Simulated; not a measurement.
# Ba7Cl8F8: the cost of one run

Computed with an electronic-structure code (DFT PBE, scalar-relativistic, plane waves, PAW, unless a step's input says otherwise).

2 further runs of the same task are left out: 1 that didn't finish, 1 set aside as unsound or not needed.

## 1. The structure to begin with

Symmetry: I4mm, No. 107, tetragonal system. The conventional cell has a = 8.863 Å, b = 8.863 Å, c = 14.651 Å, α = 90.00°, β = 90.00°, γ = 90.00°. Ba (site symmetry 2mm) is surrounded by 4 F at 2.67 Å and 5 Cl at 3.24 to 3.32 Å. Ba (site symmetry 4mm) is surrounded by 4 F at 2.67 Å and 5 Cl at 3.24 to 3.32 Å. Around Ba (site symmetry m) lie 4 F at 2.67 Å and 5 Cl at 3.24 to 3.32 Å. Cl (site symmetry 4mm) is surrounded by 4 Ba at 3.32 Å and 4 F at 3.41 Å. Cl (site symmetry 2mm) has 5 Ba at 3.24 to 3.32 Å as nearest neighbours. Cl (site symmetry 4mm) has 5 Ba at 3.24 to 3.32 Å as nearest neighbours. Cl (site symmetry m) has 4 Ba at 3.24 to 3.32 Å as nearest neighbours. F (site symmetry m) has 3 Ba at 2.67 Å as nearest neighbours. Only part of the 9 independent sites is listed.

The input asks for a charge of -2 e on the cell.

As a file:

```cif
data_structure
_symmetry_space_group_name_H-M 'I4mm'
_symmetry_Int_Tables_number 107
_cell_length_a 8.8631
_cell_length_b 8.8631
_cell_length_c 14.6512
_cell_angle_alpha 90.000
_cell_angle_beta 90.000
_cell_angle_gamma 90.000
_cell_volume 1150.92
loop_
_atom_site_label
_atom_site_type_symbol
_atom_site_symmetry_multiplicity
_atom_site_Wyckoff_symbol
_atom_site_fract_x
_atom_site_fract_y
_atom_site_fract_z
_atom_site_occupancy
Ba1 Ba 4 b 0.50000 0.00000 0.10210 1
Ba2 Ba 2 a 0.00000 0.00000 0.10210 1
Ba3 Ba 8 c 0.25000 0.25000 0.39790 1
Cl1 Cl 2 a 0.50000 0.50000 0.32342 1
Cl2 Cl 4 b 0.50000 0.00000 0.32342 1
Cl3 Cl 2 a 0.00000 0.00000 0.32342 1
Cl4 Cl 8 c 0.75000 0.25000 0.17658 1
F1 F 8 d 0.75000 0.50000 0.00000 1
F2 F 8 d 0.75000 0.00000 0.00000 1
```

It is built from the cell relaxed beforehand with the same method (23.98 Å³/atom).

## 2. The vacancy and the jump

The supercell lacks one Ba atom, at fractional position (0.602, 0.352, 0.204), and holds 23 atoms and a charge of -2 e on a uniform background. Atom 6 (Ba), 4.33 Å away, is to jump into the empty site. The cell is fixed.

## 3. Relaxing around the vacancy

input.yaml

```yaml
crystal:
  lattice:
    - [0.0, 8.8631323141, 0.0]
    - [-8.8631323141, 0.0, 0.0]
    - [4.431566157, -4.431566157, 7.3255831242]
  atoms:
    - { symbol: Ba, position: [0.1021012881, 0.3521012881, 0.2042025761] }
    - { symbol: Ba, position: [0.6021012881, 0.8521012881, 0.2042025761] }
    - { symbol: Ba, position: [0.1021012881, 0.8521012881, 0.2042025761] }
    - { symbol: Ba, position: [0.6478987119, 0.8978987119, 0.7957974239] }
    - { symbol: Ba, position: [0.1478987119, 0.8978987119, 0.7957974239] }
    - { symbol: Ba, position: [0.6478987119, 0.3978987119, 0.7957974239] }
    - { symbol: Ba, position: [0.1478987119, 0.3978987119, 0.7957974239] }
    - { symbol: Cl, position: [0.8234158125, 0.5734158125, 0.646831625] }
    - { symbol: Cl, position: [0.3234158125, 0.5734158125, 0.646831625] }
    - { symbol: Cl, position: [0.8234158125, 0.0734158125, 0.646831625] }
    - { symbol: Cl, position: [0.3234158125, 0.0734158125, 0.646831625] }
    - { symbol: Cl, position: [0.4265841875, 0.1765841875, 0.353168375] }
    - { symbol: Cl, position: [0.9265841875, 0.1765841875, 0.353168375] }
    - { symbol: Cl, position: [0.4265841875, 0.6765841875, 0.353168375] }
    - { symbol: Cl, position: [0.9265841875, 0.6765841875, 0.353168375] }
    - { symbol: F, position: [0.5, 0.0, 0.0] }
    - { symbol: F, position: [0.0, 0.0, 0.0] }
    - { symbol: F, position: [0.5, 0.5, 0.0] }
    - { symbol: F, position: [0.0, 0.5, 0.0] }
    - { symbol: F, position: [0.75, 0.75, 0.0] }
    - { symbol: F, position: [0.25, 0.75, 0.0] }
    - { symbol: F, position: [0.75, 0.25, 0.0] }
    - { symbol: F, position: [0.25, 0.25, 0.0] }
total_charge: -2
basis:
  ecutwfc: 420
kpoints:
  mp_grid: { grid: [4, 4, 4] }
hamiltonian:
  xc: pbe
scf:
  occupations: { method: gaussian, width: 0.05 }
output:
  forces: true
  stress: true
  eigenvalues: true
  write_density: true
  write_potential: true
  elf: true
  volumetric_format: npy
relax:
  adjacent_minimum: "off"
  f_tol: 0.02
  max_steps: 50
```

On the command line:

```bash
dft run input.yaml --threads 4 --pin off --max-ram 9216MiB --backend cpu --events-out ev --progress --plain --runs-dir out
```

What time and memory should one allow on 4 threads of an x86-64 CPU, shared host?

About 2.6 min, with a peak of 1.9 GiB.
